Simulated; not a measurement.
The elements of this relaxed trial crystal are hidden behind letters.

```
lattice vectors (Å)
   3.1562    0.0000    0.0000
   0.0000    3.1562    0.0000
   0.0000    0.0000    6.9398
fractional positions
X 0.5000 0.0000 0.2416
X 0.0000 0.5000 0.7584
Z 0.0000 0.5000 0.4207
Z 0.5000 0.0000 0.5793
Z 0.5000 0.5000 0.0000
```

All numbers below come from an electronic-structure code, DFT PBE, scalar-relativistic, plane waves, PAW. Plane waves to 420 eV, a 12×12×6 mesh through Γ for the 5-atom cell and 0.10 eV Gaussian smearing; no spin polarisation.

- Space group: P-4m2 (No. 115)
- Conventional cell: a = 3.156 Å, c = 6.940 Å
- Volume per atom: 13.83 Å³
- Density: 5.75 g/cm³
- Formation energy: −1.99 eV/atom
- Gap on the 12×12×6 mesh of the 5-atom cell: 0 eV (a metal)

Energies are uncorrected and count from the elements' standard states at the same level.

Question: X is a d-block element of period 5 and Z is a p-block element of period 2. Which elements are they?

Answer: X = Zr, Z = F, so the formula is Zr2F3. Density times volume gives a mean mass of 5.75 × 13.83/1.6605 = 47.9 u per atom, and this set has 47.9 u. Zr is surrounded by 3 F at 2.30–2.34 Å, 4 F at 2.55 Å and 4 Zr at 3.16 Å; F on a site of symmetry 2mm has 1 Zr at 2.34 Å, 4 F at 2.49 Å and 4 Zr at 2.55 Å; around F on a site of symmetry -4m2 lie 4 Zr at 2.30 Å. Other sets within the hints have nearly the same mass, so mass alone doesn't settle it; this one was computed.

An odd number of electrons in the primitive cell allows no gap without spin; a larger cell or a magnetic state could open one. The cell is a metal run without spin, though a test with spin on the coarse mesh kept 1.0 μB a cell, so a magnetic state probably lies lower. A structure relaxed within its symmetry needn't be a true minimum. Another cell of Zr2F3 relaxed alike, in P-3m1, lies 254 meV/atom lower, so this cell isn't the stable form at this level.

Wall-clock times with 5 atoms in the input, where recorded: PBE single point (2 runs), 8.2 to 47 s each; PBE cell relaxation (3 runs), 2 to 4.3 min each. They ran on one thread of Intel Xeon at 2.5 GHz (Skylake/Cascade Lake). Launch command: `dft run input.yaml --threads 1 --pin off --max-ram 2560MiB --backend cpu --events-out ev --progress --plain --runs-dir out`. The times give a sense of scale, and aren't a controlled comparison. The hosts were shared with other jobs. The program was a development build.
